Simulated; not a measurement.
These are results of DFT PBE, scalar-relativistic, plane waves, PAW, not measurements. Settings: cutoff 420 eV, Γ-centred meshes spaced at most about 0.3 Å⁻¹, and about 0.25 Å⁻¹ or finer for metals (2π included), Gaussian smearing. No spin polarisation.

Temperature and zero-point effects are left out.

Two forms of ZrO₅ were relaxed alike.

A. Space group P-62m (No. 189), hexagonal, a = 3.831 Å, c = 4.948 Å. Around Zr lie 6 O at 2.21 Å and 6 O at 2.64 Å; around O on a site of symmetry m2m lie 2 O at 1.58 Å, 4 O at 2.59 Å and 2 Zr at 2.64 Å; O on a site of symmetry -6 has 3 Zr at 2.21 Å and 3 O at 2.21 Å.

B. Space group P4/mmm (No. 123), tetragonal, a = 2.879 Å, c = 10.661 Å. Zr has 8 O at 2.32 Å and 4 Zr at 2.88 Å; O on a site of symmetry 4mm has 1 O at 1.26 Å and 4 O at 2.13 Å; around O on a second site of symmetry 4mm lie 1 O at 2.22 Å, 4 Zr at 2.32 Å and 4 O at 2.88 Å; O on a site of symmetry 4/mmm has 8 O at 2.13 Å (long against covalent radii, as for large ions).

Question: Which would you expect to be lower, and how large is the difference?

Answer: A is lower, by 249 meV/atom. A has space group P-62m (No. 189), 10.5 Å³/atom and no gap on its mesh; B has space group P4/mmm (No. 123), 14.7 Å³/atom and no gap. Counting O atoms around Zr (those within 1.25 times the shortest such distance or 1.15 times the sum of covalent radii, 1.27 where that leaves under three; a plus sign parts nearer from farther groups), A has Zr 6+6 and B has Zr 8. A holds O–O units of three or more atoms (shortest 1.58 Å); B holds O–O pairs (shortest 1.26 Å, as in O₂). Both come from invented guesses. The lowest form computed isn't among them: it has space group P6/mmm (No. 191), 10.4 Å³/atom and lies 0.45 eV/atom below the best shown.

Weakly bound directions are ill-defined at this level, which has no dispersion term (P4/mmm), and this can change margins and order among such cells. O stands nearly free of neighbours here, and without spin polarisation the energy of such atoms comes out too high. Cells relaxed within their symmetry can be saddle points. Some structure types and database cells were kept out of the candidates from the start, so a known form may be missing.
